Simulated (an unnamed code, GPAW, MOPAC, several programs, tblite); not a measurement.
**Many methods on one cell: MgBr2 (1T monolayer)**

A free-standing 1T monolayer of MgBr2, relaxed with r2SCAN in the unnamed code, was computed with several methods. The sheet's in-plane cell has a = 3.851 Å, b = 3.851 Å (γ = 120.0°), and its outermost atoms lie 2.99 Å apart along the normal. Mg has 6 Br at 2.68 Å; Br has 3 Mg at 2.68 Å. The structure was generated, not taken from experiment, and needn't be the ground state; spin polarisation is off.

```yaml
crystal:
  lattice:
    - [3.85136, 0.00000, 0.00000]
    - [-1.92568, 3.33538, 0.00000]
    - [0.00000, 0.00000, 29.87882]
  atoms:
    - { symbol: Mg, position: [0.00000, 0.00000, 0.30122] }
    - { symbol: Br, position: [0.33333, 0.66667, 0.35131] }
    - { symbol: Br, position: [0.66667, 0.33333, 0.25112] }
```
Periodic in the plane only; c spans the vacuum.

Gaps and times are for a single point on this cell. Times are rough, from shared hosts (Arm Neoverse V2), and each method has its own mesh and cell size. PM6 (MOPAC), PM7 (MOPAC), GFN1-xTB (tblite), GFN2-xTB (tblite) treat a cluster of cells at its zone centre, which samples few k points: where these miss a band edge, the gap comes out too large for that reason alone. Gaps from k meshes are read at a limited set of points (mesh, symmetry points, PBE's band edges), so each method's own least gap may be somewhat smaller. xTB and the PM methods were fitted mostly to molecules, and can miss a solid's gap by electronvolts. Minimal bases can be far off for gaps. GLLB-SC's gap includes the derivative discontinuity. d marks a direct gap, i an indirect one (no mark: not told apart), a dash a value that wasn't computed or didn't pass its checks.

```json
{"method": "PM6 (MOPAC)", "kind": "semi-empirical", "gap (eV)": "7.01", "atoms computed": "27"}
{"method": "GFN1-xTB (tblite)", "kind": "tight binding", "gap (eV)": "3.24", "atoms computed": "27"}
{"method": "PM7 (MOPAC)", "kind": "semi-empirical", "gap (eV)": "8.46", "atoms computed": "27"}
{"method": "GFN2-xTB (tblite)", "kind": "tight binding", "gap (eV)": "5.96", "atoms computed": "27"}
{"method": "light PBE (260 eV and a coarse mesh)", "kind": "light plane-wave", "gap (eV)": "4.90 d", "atoms computed": "3", "processor time": "2.4 s"}
{"method": "PBE/single zeta (GPAW)", "kind": "small basis", "gap (eV)": "4.98 d", "atoms computed": "3"}
{"method": "PBE", "kind": "semilocal", "gap (eV)": "4.86 d", "atoms computed": "3", "processor time": "9.4 s"}
{"method": "r2SCAN", "kind": "semilocal", "gap (eV)": "5.76 d", "atoms computed": "3", "processor time": "28 s"}
{"method": "GLLB-SC (GPAW)", "kind": "model potential", "gap (eV)": "8.43", "atoms computed": "3"}
```

Against r2SCAN (5.76 eV) and with closed or daggered gaps left aside, the nearest gap at the points sampled is that of GFN2-xTB (tblite) (+0.20 eV) and the farthest that of PM7 (MOPAC) (+2.70 eV). r2SCAN is only a yardstick of convenience: semilocal gaps usually lie below measured ones, which GLLB-SC and hybrids aim to mend.

Spin-orbit coupling is left out.
